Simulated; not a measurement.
A trial cell of Al₂Ga₃Sb₅, before relaxation:

```
Al Ga Sb
1.0
     2.03216    1.17327   16.59248
    -2.03216    1.17327   16.59248
     0.00000   -2.34653   16.59248
Al Ga Sb
2 3 5
Direct
  0.00000 0.00000 0.00000
  0.80000 0.80000 0.80000
  0.60000 0.60000 0.60000
  0.20000 0.20000 0.20000
  0.40000 0.40000 0.40000
  0.65000 0.65000 0.65000
  0.25000 0.25000 0.25000
  0.85000 0.85000 0.85000
  0.45000 0.45000 0.45000
  0.05000 0.05000 0.05000
```

Theory: DFT PBE, scalar-relativistic, plane waves, PAW. Cutoff 420 eV, Gaussian smearing, Γ-centred meshes. Cell and atoms relax first on a coarse mesh and then on a converged one. In between, the cell is made exact in the group found at 0.06 Å. The steps can't lower the symmetry of their start. No spin polarisation.

A guess keeps its type if space group and coordination stay and the shape of the cell changes little (axis ratios within about 15 %, angles within 6°); the volume may change.

Question: Will the relaxed cell still be of the starting type?

Answer: It keeps its type. The symmetry stays R3m (No. 160). The volume per atom grows by 26.7 %, from 23.7 to 30.1 Å³. The shortest distance goes from 2.49 Å (Al–Sb and Ga–Sb) to 2.69 Å (Ga–Sb). The ratio c/a of the conventional cell changes by a factor of 1.00. Counting neighbours within 15 % of an atom's shortest distance, the start has Al 4, Ga 4, Sb 4 and the end Al 4, Ga 4, Sb 4.

Formation energies are uncorrected and refer to the elements' standard structures at the same level.

Question: At what energy does it end?

Answer: −0.167 eV/atom. A negative formation energy is needed for stability but isn't enough: competing phases decide.

The last run used a 12×12×12 mesh for its 10-atom cell and Gaussian smearing of 0.01 eV. These runs have no spin–orbit coupling, which can matter for Sb. A later test with randomly moved atoms came back to the same energy, though modes that don't fit the test's cell weren't probed.

Wall time of the runs with 10 atoms in the input, where recorded: PBE single point, 10 s; PBE cell relaxation (2 runs), 70 s to 6.1 min each. They ran on 4 threads of Intel Xeon Platinum 8488C (Sapphire Rapids). Launch command: `dft run input.yaml --threads 4 --pin off --max-ram 8192MiB --backend cpu --events-out ev --progress --plain --runs-dir out`. The times give a sense of scale, and aren't a controlled comparison. The hosts were shared, and the program was a development build.
